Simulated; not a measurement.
Input

```yaml
crystal:
  lattice:
    - [2.5591978822, 0.0, 0.0]
    - [0.0, 2.5591978822, 0.0]
    - [0.0, 0.0, 2.5591978822]
  atoms:
    - { symbol: Ti, position: [0.0, 0.0, 0.0] }
hamiltonian:
  xc: r2scan
  pseudopotentials:
    kind: paw
    paw:
      Ti: "pseudopotentials/Ti.paw"
basis:
  ecutwfc: 500
  fft_grid_basis: typed
kpoints:
  mp_grid: { grid: [13, 13, 13], shift: [0, 0, 0] }
magnetization:
  spin_polarized: false
scf:
  occupations: { method: fermi_dirac, width: 0.1 }
  lower_state_search: "off"
output:
  stress: true
```

and its output:

```
Engine: dft, x86_64-unknown-linux-gnu
Pseudopotentials: kind: paw
Pseudopotential: Ti, paw, valence charge 12, recommended cutoff 500 eV (meta_gga) 
Functional definition: r2SCAN
  parameter k0 = 0.174
  parameter k1 = 0.065
  parameter a1 = 4.9479
  exchange = r2scan_x(k0 = k0, k1 = k1, a1 = a1)
  correlation = r2scan_c
Crystal: 1 atoms, lattice volume = 16.761 Å³
Basis set: ecut = 500 eV, 437 PW (Γ), exchange–correlation on 80×80×80 points (64 copies of the dense FFT grid, shifted against one another)
Bands: 10, of which v1, the nominal top of the filled ones, is band 6 counted from 1 (5 counted from 0)
Symmetry: 48 space group operations
Space group: Pm-3m (ITA 221), of the structure as read, at distance tolerance 2.6e-5 Å
k-points: 84 of 2197
Non-local potential: Ti, projectors of the file, l = 0: 3, l = 1: 2, l = 2: 3, l = 3: 1
PAW form: soft (Blöchl's): semilocal exchange-correlation on the pseudo side does not see the compensation charge
PAW frozen core: Ti, regenerated for the run's functional (the file was generated under x = pbe(κ = 0.804, μ = 0.2195149727645171), c = pbe(β = 0.06672455060314922))
PAW one-centre angular grid: Ti, 590 points (default); XC on 160 Gauss nodes
Initial density: superposition of atomic densities (neutral atoms: chi_scale 0, normalization atom), corrected by the library's trained network
Initial wavefunctions: pseudopotential atomic-orbital guess
Functional: x = r2scan, c = r2scan; τ floored in thin density (d = 2e-4 eV/Å³)
SCF iter   1: F=-2503.449806 eV  HF=-2503.401482 eV  |F-HF|=4.83e-2  |Δ(HF+E_count)|=         —  Δρ=9.66e-3  dr2=4.33e-3  dr2_τ=1.77e-2  ethr=1.77e-3  ⟨swp⟩=4.9  Hψ=4916  notcnv=0
SCF iter   2: F=-2503.455404 eV  HF=-2503.453854 eV  |F-HF|=1.55e-3  |Δ(HF+E_count)|=   5.24e-2  Δρ=5.81e-3  dr2=1.52e-3  dr2_τ=2.05e-4  ethr=3.61e-5  ⟨swp⟩=2.0  Hψ=2268  notcnv=0
SCF iter   3: F=-2503.455608 eV  HF=-2503.455502 eV  |F-HF|=1.05e-4  |Δ(HF+E_count)|=   1.65e-3  Δρ=2.26e-3  dr2=2.64e-4  dr2_τ=3.61e-5  ethr=1.27e-5  ⟨swp⟩=2.0  Hψ=1036  notcnv=0
SCF iter   4: F=-2503.455730 eV  HF=-2503.455719 eV  |F-HF|=1.08e-5  |Δ(HF+E_count)|=   2.17e-4  Δρ=2.91e-4  dr2=6.52e-6  dr2_τ=4.29e-7  ethr=2.20e-6  ⟨swp⟩=2.2  Hψ=1326  notcnv=0
SCF iter   5: F=-2503.455732 eV  HF=-2503.455731 eV  |F-HF|=1.22e-6  |Δ(HF+E_count)|=   1.16e-5  Δρ=1.08e-4  dr2=9.88e-7  dr2_τ=4.02e-8  ethr=5.43e-8  ⟨swp⟩=2.3  Hψ=1303  notcnv=0
SCF iter   6: F=-2503.455732 eV  HF=-2503.455732 eV  |F-HF|=1.64e-9  |Δ(HF+E_count)|=   1.59e-6  Δρ=5.58e-6  dr2=5.65e-9  dr2_τ=4.08e-10  ethr=8.33e-10  ⟨swp⟩=3.0  Hψ=3390  notcnv=0
SCF 1 converged in 6 iterations: F = -2503.455732 eV  dr2 = 5.65e-9
SCF converged after 6 iterations
Free energy (F): -2503.455732 eV
Harris-Foulkes:  -2503.455732 eV  (|F-HF|=1.64e-9)
Internal energy: -2503.392810 eV  (E = F + TS)
E sigma→0 (E₀):  -2503.424271 eV
Entropy (-TS):   -0.062923 eV (-62.923 meV/atom)
Fermi energy:    13.792308 eV
--- Per-component energies (eV) ---
  E_band       = -161.244731
  E_kinetic    = 276.433524
  E_local      = -836.619321  (includes V_loc(G=0)·N_el)
  E_nonlocal   = 10.207867
  E_hartree    = 348.077934
  E_xc         = -93.124470
  E_vxc        = -133.407715  (∫ρ·V_xc dr)
  E_paw        = -1058.677639  (= ΣΔE_a)
  E_vpaw       = -183.355368  (= ΣTr[D̂ρ^β])
  E_aug_tail   = 0.000090  (compensation charges beyond the density's cutoff)
  E_vtau       = 9.342205  (kinetic-family band-sum trace: ∫τ·v_τ [+ j·A + Jᵃ·Aᵃ] dr)
  E_ewald      = -1149.437339
  E_core_change = -0.253457  (= ΣΔE_core)
  E_smearing   = -0.062923  (= −TS)
  E_closure    = 0.000000  (closes the sum)
  Σ components = -2503.455732   (vs F -2503.455732, Δ=0.00e0)
--- Stress (GPa, compression-positive) ---
        7.363995       0.000000       0.000000
        0.000000       7.363995       0.000000
        0.000000       0.000000       7.363995
  P = ⅓ Tr σ = 7.3640 GPa (73.640 kbar)
```

Launched by

```sh
dft run input.yaml --threads 1 --pin off --max-ram 3584MiB --backend cpu --events-out ev --progress --plain --runs-dir out
```

On 1 thread of Intel(R) Xeon(R) Platinum 8259CL CPU @ 2.50GHz (Skylake/Cascade Lake) (shared host) this took about 3.3 s of wall time and 3.3 s of CPU time.
